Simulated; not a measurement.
**Bands of Na3P**

```
P Na
1.0
     0.00000    3.49673    3.49673
     3.49673    0.00000    3.49673
     3.49673    3.49673    0.00000
P Na
1 3
Cartesian
  0.0000 0.0000 0.0000
  3.4967 3.4967 3.4967
  1.7484 1.7484 1.7484
  5.2451 5.2451 5.2451
```

Atom numbers follow the list: P1, Na2, Na3, Na4.

The cell was built from the D03 type and relaxed in the same program, and has space group Fm-3m; it needn't be a known or the stable phase.

All numbers below come from an electronic-structure code, DFT, PBE, all-electron LAPW, scalar-relativistic.

Sampling and basis: a Γ-centred 9×9×9 k mesh, Fermi–Dirac smearing of 0.08 eV, basis error target 0.5 meV/atom, no spin polarisation.

Points in fractions of the reciprocal vectors of this cell: Γ (0, 0, 0), X (0.5, 0, 0.5), U (0.625, 0.25, 0.625), K (0.375, 0.375, 0.75), L (0.5, 0.5, 0.5), W (0.5, 0.25, 0.75). The path joins them by straight lines in the order Γ–X–U–K–Γ–L–W–X; legs that retrace an earlier one aren't tabulated. Energies are in eV from the top of the valence band.

Is there a gap, and where are the band edges?

0.56 eV, direct at Γ.

List the levels between -20 and 4 eV at the symmetry points.


Γ: -8.49, 0.00 (×3), 0.56
X: -7.97, -2.09, -0.76 (×2), 1.28, 3.21
U: -7.98, -1.81, -1.55, -0.60, 2.09
K: -7.98, -1.81, -1.55, -0.60, 2.09
L: -8.08, -2.46, -0.23 (×2), 2.33
W: -7.96, -1.55 (×2), -1.13, 2.71

Timing: the run behind this (4 atoms in its input) took 17 s on one thread (processor not recorded). Command: `dft run input.yaml --threads 1 --pin off --max-ram 3072MiB --backend cpu --events-out ev --progress --plain --runs-dir out`. The program was a development build.
